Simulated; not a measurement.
KCl$_{3}$ in the program, settings compared

input.yaml:

```yaml
crystal:
  lattice:
    - [3.860416, 6.686436, 0.0]
    - [-3.860416, 6.686436, 0.0]
    - [0.0, 0.0, 4.381661]
  atoms:
    - { symbol: K, position: [0.3333, 0.3334, 0.25] }
    - { symbol: K, position: [0.6666, 0.6667, 0.75] }
    - { symbol: Cl, position: [0.3882, 0.9136, 0.25] }
    - { symbol: Cl, position: [0.0864, 0.3018, 0.75] }
    - { symbol: Cl, position: [0.6982, 0.3882, 0.25] }
    - { symbol: Cl, position: [0.6118, 0.0864, 0.75] }
    - { symbol: Cl, position: [0.9136, 0.6982, 0.25] }
    - { symbol: Cl, position: [0.3018, 0.6118, 0.75] }
  symmetry: { tolerance: 0.0003 }
kpoints:
  mp_grid: { grid: [3, 3, 4], shift: [0, 0, 0] }
magnetization:
  spin_polarized: false
scf:
  occupations: { method: fermi_dirac, width: 0.0359 }
hamiltonian:
  pseudopotentials: { kind: paw }
  xc: pbe
basis:
  ecutwfc: 420
output:
  forces: true
  stress: true
  eigenvalues: true
relax:
  max_steps: 40
  cell: {}
```

Launch command:

```bash
dft run input.yaml --threads 1 --pin off --max-ram 2560MiB --backend cpu --events-out ev --progress --plain --runs-dir out
```

Origin of the cell: a known structure type with other elements, at an estimated volume, so it need not be a known compound.

Output of this run (shortened):

```
SCF iter   1: F=—  HF=-9555.805729 eV  Δρ=2.25e-3  dr2=1.20e-2  defer=3
SCF iter   2: F=—  HF=-9555.801741 eV  Δρ=2.26e-3  dr2=6.88e-3  defer=14
SCF iter   3: F=—  HF=-9555.800291 eV  Δρ=2.94e-4  dr2=4.60e-4  defer=14
SCF iter   4: F=—  HF=-9555.800218 eV  Δρ=1.62e-4  dr2=3.45e-5  defer=14
SCF iter   5: F=—  HF=-9555.800125 eV  Δρ=3.79e-5  dr2=2.48e-6  defer=14
SCF iter   6: F=—  HF=-9555.800127 eV  Δρ=1.72e-5  dr2=8.67e-7  defer=14
SCF iter   7: F=—  HF=-9555.800127 eV  Δρ=7.08e-6  dr2=1.60e-7  defer=14
SCF iter   8: F=-9555.800127 eV  HF=-9555.800127 eV  Δρ=1.72e-6  dr2=7.04e-9
relax step   1: F+E_penalty+E_count = -9555.800127 eV  Δ(F+E_penalty+E_count) = +0.000e0 eV  max|allowed force component| = 2.848e-1 eV/Å  Δτ_max = 0.0000 Å  P = +2.190 GPa  Ω = 226.203 Å³  ( […]
relax step   2: F+E_penalty+E_count = -9555.984198 eV  Δ(F+E_penalty+E_count) = -1.841e-1 eV  max|allowed force component| = 1.786e-1 eV/Å  Δτ_max = 0.0523 Å  P = +0.913 GPa  Ω = 237.360 Å³ […]
relax step   3: F+E_penalty+E_count = -9556.118931 eV  Δ(F+E_penalty+E_count) = -1.347e-1 eV  max|allowed force component| = 1.613e-1 eV/Å  Δτ_max = 0.1160 Å  P = -0.056 GPa  Ω = 244.162 Å³ […]
relax step   4: F+E_penalty+E_count = -9556.408166 eV  Δ(F+E_penalty+E_count) = -2.892e-1 eV  max|allowed force component| = 3.149e-1 eV/Å  Δτ_max = 0.1955 Å  P = -0.804 GPa  Ω = 242.793 Å³ […]
relax step   5: F+E_penalty+E_count = -9556.806536 eV  Δ(F+E_penalty+E_count) = -3.984e-1 eV  max|allowed force component| = 2.247e-1 eV/Å  Δτ_max = 0.1965 Å  P = -1.041 GPa  Ω = 236.602 Å³ […]
[… 2 lines left out …]
relax step   8: F+E_penalty+E_count = -9556.982563 eV  Δ(F+E_penalty+E_count) = -3.135e-2 eV  max|allowed force component| = 2.442e-2 eV/Å  Δτ_max = 0.0551 Å  P = -0.181 GPa  Ω = 223.451 Å³ […]
relax step   9: F+E_penalty+E_count = -9556.990884 eV  Δ(F+E_penalty+E_count) = -8.320e-3 eV  max|allowed force component| = 8.474e-3 eV/Å  Δτ_max = 0.0601 Å  P = -0.030 GPa  Ω = 221.187 Å³ […]
relax step  10: F+E_penalty+E_count = -9556.991880 eV  Δ(F+E_penalty+E_count) = -9.958e-4 eV  max|allowed force component| = 3.723e-3 eV/Å  Δτ_max = 0.0300 Å  P = +0.016 GPa  Ω = 220.509 Å³ […]
relax step  11: F+E_penalty+E_count = -9556.991998 eV  Δ(F+E_penalty+E_count) = -1.186e-4 eV  max|allowed force component| = 6.644e-4 eV/Å  Δτ_max = 0.0110 Å  P = +0.003 GPa  Ω = 220.688 Å³ […]
relax step  12: F+E_penalty+E_count = -9556.991968 eV  Δ(F+E_penalty+E_count) = +3.057e-5 eV  max|allowed force component| = 6.660e-4 eV/Å  Δτ_max = 0.0000 Å  P = +0.003 GPa  Ω = 220.688 Å³  stress off target by 7.34e-3 GPa […]
SCF 12 converged in 3 iterations: F = -9556.991968 eV  dr2 = 5.20e-11
basis re-selected at this cell: Δ(F+E_penalty+E_count) = +3.057e-5 eV, ΔP = -0.001 GPa vs the last step (what re-selecting the basis moved, of the pressure what is left beyond the Pulay corre […]
SCF converged after 3 iterations
Free energy (F): -9556.991968 eV
Harris-Foulkes:  -9556.991968 eV  (|F-HF|=2.73e-11)
Internal energy: -9556.929945 eV  (E = F + TS)
E sigma→0 (E₀):  -9556.960957 eV
Entropy (-TS):   -0.062022 eV (-7.753 meV/atom)
Fermi energy:    1.915693 eV
--- Per-component energies (eV) ---
  E_band       = -356.859040
  E_kinetic    = 1463.658450
  E_local      = -2502.689464  (includes V_loc(G=0)·N_el)
  E_nonlocal   = 196.770257
  E_hartree    = 787.496583
  E_xc         = -906.892195
  E_vxc        = -1053.419803  (∫ρ·V_xc dr)
  E_paw        = -5516.930444  (= ΣΔE_a)
  E_vpaw       = -36.171949  (= ΣTr[D̂ρ^β])
  E_aug_tail   = 0.000544  (compensation charges beyond the density's cutoff)
  E_ewald      = -3078.343677
  E_smearing   = -0.062022  (= −TS)
  Σ components = -9556.991968   (vs F -9556.991968, Δ=0.00e0)
--- Forces (eV/Å), atoms counted from 1 ---
  atom   1  K      0.000000    -0.000000     0.000000
  atom   2  K     -0.000000     0.000000     0.000000
  atom   3  Cl     0.000156    -0.000666     0.000000
  atom   4  Cl     0.000655    -0.000198     0.000000
  atom   5  Cl     0.000499     0.000468     0.000000
  atom   6  Cl    -0.000156     0.000666     0.000000
  atom   7  Cl    -0.000655     0.000198     0.000000
  atom   8  Cl    -0.000499    -0.000468     0.000000
  max |Σ_I F_I| component: 2.93e-18 eV/Å
--- Stress (GPa, compression-positive) ---
        0.007341       0.000000       0.000000
       -0.000000       0.007341       0.000000
        0.000000       0.000000      -0.006267
  P = ⅓ Tr σ = 0.0028 GPa (0.028 kbar)
--- Relaxed structure (11 steps of the walk, 11 accepted, 1 SCFs on fresh bases) ---
  F+E_penalty+E_count = -9556.991968 eV   max|allowed force component| = 6.660e-4 eV/Å   (the final SCF, on the basis selected at the relaxed cell)
  cell:  # Å, volume = 220.6885 Å³
    - [3.826030, 6.626878, 0.0]
    - [-3.826030, 6.626878, 0.0]
    - [0.0, 0.0, 4.352035]
  atoms:
    - { symbol: K, position: [0.333333, 0.333333, 0.250000] }
    - { symbol: K, position: [0.666667, 0.666667, 0.750000] }
    - { symbol: Cl, position: [0.302904, 0.904224, 0.250000] }
    - { symbol: Cl, position: [0.095776, 0.207128, 0.750000] }
    - { symbol: Cl, position: [0.792872, 0.302904, 0.250000] }
    - { symbol: Cl, position: [0.697096, 0.095776, 0.750000] }
    - { symbol: Cl, position: [0.904224, 0.792872, 0.250000] }
    - { symbol: Cl, position: [0.207128, 0.697096, 0.750000] }
```

The same input was run again with these changes:

1. `kpoints.mp_grid.grid` [3, 3, 4] → [2, 2, 3]; `basis.ecutwfc` 420 → "500 eV"
2. `scf.occupations.width` 0.0359 → default; `scf.occupations.method` fermi_dirac → tetrahedron_uncorrected; `hamiltonian.xc` pbe → pbesol
3. `basis.ecutrho_ratio` default → 9; `relax.f_tol` default → 0.05; `relax.max_displacement` default → 0.05
4. `relax.f_tol` default → 0.05; `relax.max_displacement` default → 0.3; `kpoints.mp_grid.grid` [3, 3, 4] → [2, 2, 3]

```
 run        end  SCF iterations  volume (Å³/atom)  max force component (eV/Å)  moment (μB)  ΔE(σ→0) (meV/atom)
base  converged              76             27.59                       0.001            –                   0
   1  converged              58             27.32                       0.001            –              -29.59
   2  converged              69             25.24                       0.001            –                   –
   3  converged             104             27.54                       0.008            –                0.06
   4  converged              52             27.30                       0.008            –              -29.41
```

Energies are compared only where functional, datasets, charge and starting cell are the same.

Not properties of the system: run 1 (too coarse or loose: `kpoints.mp_grid.grid` = [2, 2, 3]), run 4 (too coarse or loose: `kpoints.mp_grid.grid` = [2, 2, 3]).

Caveats of the base run: no spin, though holes on the anions or broken bonds may carry moments; the k mesh is coarse if the cell is a metal; the relaxation held the start's symmetry, so the end may be a saddle point.

Run 2: forces and stress under tetrahedra may miss the slope of the energy.

Time of the base run: 18 s on 1 thread of AMD EPYC 9R45 96-Core Processor (Zen 5), with other jobs on the host, peak memory 0.52 GiB, from the program's own first density.
